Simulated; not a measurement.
CaCl2 (3R-MoS2 type), relaxed with r2SCAN+rVV10 in a PAW code. Space group R3m (No. 160), trigonal; a = 3.884 Å, c = 18.645 Å in the conventional setting, 27.06 Å³ an atom. Ca is surrounded by 6 Cl at 2.76 Å; Cl is surrounded by 3 Ca at 2.76 Å.

The axes x, y and z are those of this cell:
```
CELL_PARAMETERS angstrom
1.94189 1.12115 6.21490
-1.94189 1.12115 6.21490
0.00000 -2.24230 6.21490
ATOMIC_POSITIONS crystal
Ca 0.00005 0.00005 0.00005
Cl 0.41975 0.41975 0.41975
Cl 0.24687 0.24687 0.24687
```

Unstrained: The PBE gap is indirect, 4.315 eV (Γ to F), below the direct gap of 4.677 eV at Γ–L (0.90 of the way from Γ). r2SCAN gives an indirect gap of 4.766 eV, from Γ to F; the least direct gap is 5.124 eV at L. The HSE06 gap is indirect, 5.725 eV (Γ to F), below the direct gap of 6.064 eV at Γ. Meshes: PBE 8×8×8, r2SCAN 8×8×8, HSE06 6×6×6. Strains are changes of length per length, and xy shears are angles. After each strain the atoms were relaxed again with r2SCAN+rVV10 within the symmetry that the strain leaves, so tilts or polar shifts that break it weren't tested; points keep the names that they have in the unstrained zone. No spin polarisation. The prototype was imposed, so other structures may be more stable.

Task: Estimate what xy shear, engineering strain (angle) -3.42 % does to the gap.

Result: PBE: the gap goes from 4.315 to 4.270 eV (-0.045 eV). r2SCAN: the gap goes from 4.766 to 4.723 eV (-0.043 eV).

Wall times with 3 atoms in the input: PBE single point (2 runs), 9.6 to 12 s each on 2 to 4 threads; r2SCAN single point (2 runs), 19 to 26 s each on 2 to 4 threads; HSE06 single point, 8.6 min on 2 threads. The processor wasn't recorded. Each time covers all that its run computed. The program was a development build.
